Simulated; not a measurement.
**CaCo, all-electron reference calculation**

This is CaCo placed on the sites of the rock-salt structure (cell doubled) (a generated, not necessarily known, phase), then sheared and rattled, expanded.

PBE, all-electron LAPW, scalar relativity, no spin–orbit coupling, cores by Dirac's equation, point nucleus. Coarse mesh: 1×2×2 (shift 0.0, 0.5, 0.5 mesh steps), σ = 0.15 eV (Fermi–Dirac). For a metal, stress, forces and moments on so few k-points can be far from the converged ones. No spin polarisation. With Co in the cell, a run with spin could end lower.

Extended XYZ with forces in eV/Å (pressure in GPa):

```xyz
4
Lattice="-5.8837 -0.0486 5.9517 0.0583 3.0493 3.0098 -3.0943 3.1677 -0.1767" Properties=species:S:1:pos:R:3:forces:R:3 pbc="T T T" pressure=-5.08
Co   -6.1001    2.5516    7.5350    0.2716   -0.1017    0.3839
Ca   -8.8055    5.8617   10.7247   -0.2077   -0.0444    0.0423
Co   -8.5925    2.9388   11.0892   -0.1303   -0.0383   -0.3177
Ca  -11.8238    5.6551   13.7214    0.0664    0.1844   -0.1086
```

Stress xx yy zz yz xz xy in GPa, positive in compression: -3.83 -7.77 -3.65 -0.77 -0.57 -0.70.
